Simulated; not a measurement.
The calculation used DFT PBE, scalar-relativistic, plane waves, PAW. All cells share a 420 eV cutoff and Γ-centred k meshes spaced about 0.3 Å⁻¹ or finer (0.25 for metals, 2π included). No spin polarisation in the final relaxations.

Temperature and zero-point effects are left out. All come from trial cells, and lower structures may exist.

Task: Which of these relaxed structures of AlIn7 is the lowest in energy?
A. Space group P4/mmm (No. 123), tetragonal, a = 3.235 Å, c = 20.095 Å. Al has 8 In at 3.15 Å and 4 Al at 3.23 Å; In on a site of symmetry 4mm is surrounded by 4 In at 3.23 Å and 8 In at 3.47–3.49 Å; In on a site of symmetry 4/mmm has 4 In at 3.23 Å and 8 In at 3.47 Å; around In on a second site of symmetry 4mm lie 4 Al at 3.15 Å, 4 In at 3.23 Å and 4 In at 3.50 Å; 1 more site not described.
B. Space group P4/nmm (No. 129), tetragonal, a = 3.224 Å, c = 40.234 Å. Al is surrounded by 4 Al at 2.81 Å, 4 In at 3.13 Å, 4 Al at 3.22 Å and 1 In at 3.79 Å; around In on its first site lie 4 In at 3.22 Å and 8 In at 3.47–3.48 Å; around In on its second site lie 4 In at 3.22 Å and 8 In at 3.47–3.50 Å; In on its third site has 4 In at 3.22 Å and 8 In at 3.48–3.49 Å; 4 more sites not described.
C. Space group Fm-3m (No. 225), cubic, a = 9.439 Å. Al has 12 In at 3.34 Å; around In on a site of symmetry mmm lie 10 In at 3.34 Å and 2 Al at 3.34 Å; In on a site of symmetry m-3m has 12 In at 3.34 Å.
D. Space group Im-3m (No. 229), cubic, a = 7.523 Å. Around Al lie 8 In at 3.26 Å and 6 In at 3.76 Å; In on a site of symmetry -3m is surrounded by 2 Al at 3.26 Å, 6 In at 3.26 Å and 6 In at 3.76 Å; In on a site of symmetry 4/mmm is surrounded by 8 In at 3.26 Å, 2 Al at 3.76 Å and 4 In at 3.76 Å.

Result: B. It has Al and In ordered on fcc sites, space group P4/nmm (No. 129); the next, A, with Al and In ordered on fcc sites, space group P4/mmm (No. 123), lies 19 meV/atom higher. Counting all near atoms (those within 1.25 times the shortest distance at each site; a plus sign parts nearer from farther groups; a slash parts the counts of unlike sites), the lowest has Al 4+8, In 12/13 and the next has Al 12, In 12. Even the lowest lies +0.03 eV/atom against the elements.

Cells relaxed within their symmetry can be saddle points. Some candidate types were left out of the draw beforehand, so a known form may be missing.

Timing: 8 of the runs behind this (PBE cell relaxation; inputs of 8 to 16 atoms) needed 31 s to 20 min of wall time each (median 1.9 min), on one thread of AMD EPYC (Zen 3). Launch command: `dft run input.yaml --threads 1 --pin off --max-ram 2560MiB --backend cpu --events-out ev --progress --plain --runs-dir out`. The hosts were shared, so the times are rough. The program was a development build.
